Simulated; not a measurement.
Structure search for NiH2O2

Computed with DFT PBE, scalar-relativistic, plane waves, PAW. Settings: cutoff 420 eV, Γ-centred meshes spaced at most about 0.3 Å⁻¹, and about 0.25 Å⁻¹ or finer for metals (2π included), Gaussian smearing. Spin is collinear in cells that carry moments; the others ran without spin or lost their moments.

Energies over the elements count from the elements' standard structures at the same level (H₂, O₂ as molecules), with no fitted energy shifts.

These are static total energies at zero pressure. Larger cells and other orderings weren't all tried, so the list isn't exhaustive. Weakly bound directions are ill-defined at this level, which has no dispersion term (P-3m1 at 8.2 Å³/atom, R-3m, C2, P-3m1 at 8.3 Å³/atom), and this can change margins and order among such cells. Kohn–Sham gaps at this level usually fall short of measured ones. No Hubbard U is applied to the 3d shell of Ni. With hydrogen, zero-point motion can shift formation energies by some tens of meV/atom. Another magnetic order may lie lower.

Invented guesses and database cells were relaxed alike, and ends that match in structure, energy and magnetic state were merged. ΔE counts from the first row. Coordination counts O atoms around H and Ni (those within 1.25 times the shortest such distance or 1.15 times the sum of covalent radii). The ends were matched against large subsets of the Crystallography Open Database and the Materials Project, so a missing match doesn't prove that a structure is unreported.

```
#                            reached from  type and space group  atoms  Å³/atom  coordination  ΔE (meV/atom)  gap on mesh (eV)           moments      in databases
1                   a measured cell (COD)       P-3m1 (No. 164)     10      8.2     Ni 6, H 1              0              1.42   opposed, 1.6 μB               COD
2  CoH2O2 type (P-1), changed on relaxing        R-3m (No. 166)      5      8.4     Ni 6, H 1              4              1.17  parallel, 1.6 μB          no match
3         Ni/H ordered on a cell of Ni3S2            C2 (No. 5)      5      9.1     Ni 4, H 1            100              0.00  parallel, 1.5 μB          no match
4                    MgBe2N2 type (P-3m1)       P-3m1 (No. 164)      5      8.3     Ni 6, H 1            151              0.00              none  loose match only
```

The lowest: Space group P-3m1 (No. 164), trigonal, a = 3.173 Å, c = 4.675 Å. Ni is surrounded by 6 O at 2.09 Å; H has 1 O at 0.97 Å; O has 1 H at 0.97 Å and 3 Ni at 2.09 Å. The opposed moments need a cell of 10 atoms. Its energy over the elements is −0.827 eV/atom. It is a structure that the Crystallography Open Database (COD) lists.

Space group P-3m1 (No. 164). a = 3.173 Å, b = 3.173 Å, c = 4.675 Å, α = 90.00°, β = 90.00°, γ = 120.00°
```json
{"atom": "Ni", "site": "1a", "symmetry": "-3m.", "x": "0.0000", "y": "0.0000", "z": "0.0000"}
{"atom": "H", "site": "2d", "symmetry": "3m.", "x": "0.6667", "y": "0.3333", "z": "0.5786"}
{"atom": "O", "site": "2d", "symmetry": "3m.", "x": "0.6667", "y": "0.3333", "z": "0.7866"}
```

The second: Space group R-3m (No. 166), trigonal, a = 3.168 Å, c = 14.505 Å. Ni has 6 O at 2.08 Å; H has 1 O at 0.97 Å; O is surrounded by 1 H at 0.97 Å and 3 Ni at 2.08 Å. Counting O atoms around H and Ni, the first and the second both have Ni 6, H 1. Cells relaxed within their symmetry can be saddle points. Some candidate types were left out of the draw beforehand, so a known form may be missing.
